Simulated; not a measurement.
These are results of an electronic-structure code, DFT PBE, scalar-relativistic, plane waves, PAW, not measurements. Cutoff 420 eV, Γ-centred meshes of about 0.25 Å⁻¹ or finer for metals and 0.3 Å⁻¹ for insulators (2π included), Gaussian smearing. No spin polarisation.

Temperature and zero-point effects are left out.

Compare these two cells of Zn2SbO4, each relaxed at this level.

A. Space group Fd-3m (No. 227), cubic, a = 8.853 Å. Around Zn lie 6 O at 2.14 Å; around Sb lie 4 O at 2.04 Å; around O lie 1 Sb at 2.04 Å and 3 Zn at 2.14 Å.

B. Space group Imma (No. 74), orthorhombic, a = 6.162 Å, b = 6.480 Å, c = 8.879 Å. Around Zn on a site of symmetry mm2 lie 4 O at 2.05–2.06 Å; Zn on a site of symmetry 2/m is surrounded by 6 O at 2.15–2.23 Å; Sb has 6 O at 2.12–2.17 Å; O on its first site is surrounded by 1 Zn at 2.06 Å, 2 Sb at 2.17 Å and 1 Zn at 2.23 Å; O on its second site is surrounded by 3 Zn at 2.05–2.15 Å and 1 Sb at 2.12 Å.

Task: Which arrangement of the elements on these sites is preferred, and by what margin?

Result: B is lower, by 28 meV/atom. The two share one framework of sites and differ in which element sits where. A has the spinel type, space group Fd-3m (No. 227), 12.4 Å³/atom and no gap on its mesh; B has space group Imma (No. 74), 12.7 Å³/atom and no gap. Counting O atoms around Sb and Zn (those within 1.25 times the shortest such distance or 1.15 times the sum of covalent radii, 1.27 where that leaves under three; a slash parts the counts of unlike sites), A has Zn 6, Sb 4 and B has Zn 4/6, Sb 6. Both come from trial cells of a structure search.

The k mesh leaves some 4 meV/atom of noise in the energy of each metallic cell. These runs have no spin–orbit coupling, which can matter for Sb. Cells relaxed within their symmetry can be saddle points.

Timing: of two of the runs behind this (PBE cell relaxation; inputs of 14 atoms), the shorter took 88 s of wall time and the longer 9.3 min, on one thread of Intel Xeon Platinum 8488C (Sapphire Rapids). Launch command: `dft run input.yaml --threads 1 --pin off --max-ram 2560MiB --backend cpu --events-out ev --progress --plain --runs-dir out`. The hosts were shared, so the times are rough. The program was a development build.
